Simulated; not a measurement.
The elements of this relaxed trial crystal are hidden behind letters.

```
lattice vectors (Å)
   5.9967    0.0000    0.0000
   0.0000    5.9967    0.0000
   0.0000    0.0000    5.9967
fractional positions
X 0.5000 0.0000 0.5000
X 0.5000 0.5000 0.0000
X 0.0000 0.5000 0.5000
Z 0.0000 0.0000 0.0000
Q 0.7712 0.2288 0.2288
Q 0.7712 0.7712 0.7712
Q 0.2288 0.2288 0.7712
Q 0.2288 0.7712 0.2288
```

Level of theory: DFT PBE, scalar-relativistic, plane waves, PAW. Plane waves to 420 eV, a 6×6×6 mesh through Γ for the 8-atom cell and 0.10 eV Gaussian smearing; no spin polarisation.

```
Space group                              : P-43m (No. 215)
Conventional cell                        : a = 5.997 Å
Volume per atom                          : 26.96 Å³
Density                                  : 4.46 g/cm³
Formation energy                         : +0.07 eV/atom
Gap on the 6×6×6 mesh of the 8-atom cell : 0.04 eV by band count, less than the smearing, so the run treats it as a metal
```

Energies are uncorrected and count from the elements' standard states at the same level.

Q: X is a p-block element of period 3, Z is a p-block element of period 2 and Q is a p-block element of period 5. Which elements are they?

A: X = Al, Z = B, Q = Sb, so the formula is Al3BSb4. Density times volume gives a mean mass of 4.46 × 26.96/1.6605 = 72.4 u per atom, and this set has 72.3 u. Al is surrounded by 4 Sb at 2.68 Å; around B lie 4 Sb at 2.38 Å; Sb has 1 B at 2.38 Å and 3 Al at 2.68 Å. Other sets within the hints have nearly the same mass, so mass alone doesn't settle it; this one was computed.

These runs have no spin–orbit coupling, which can matter for Sb. Symmetry constrained the relaxation, so the result can be a saddle point.

Wall-clock times with 8 atoms in the input, where recorded: PBE single point, 7 s; PBE cell relaxation (2 runs), 51 to 91 s each. They ran on one thread of Arm Neoverse V1. Launch command: `dft run input.yaml --threads 1 --pin off --max-ram 2560MiB --backend cpu --events-out ev --progress --plain --runs-dir out`. The times give a sense of scale, and aren't a controlled comparison. The hosts were shared, and the program was a development build.
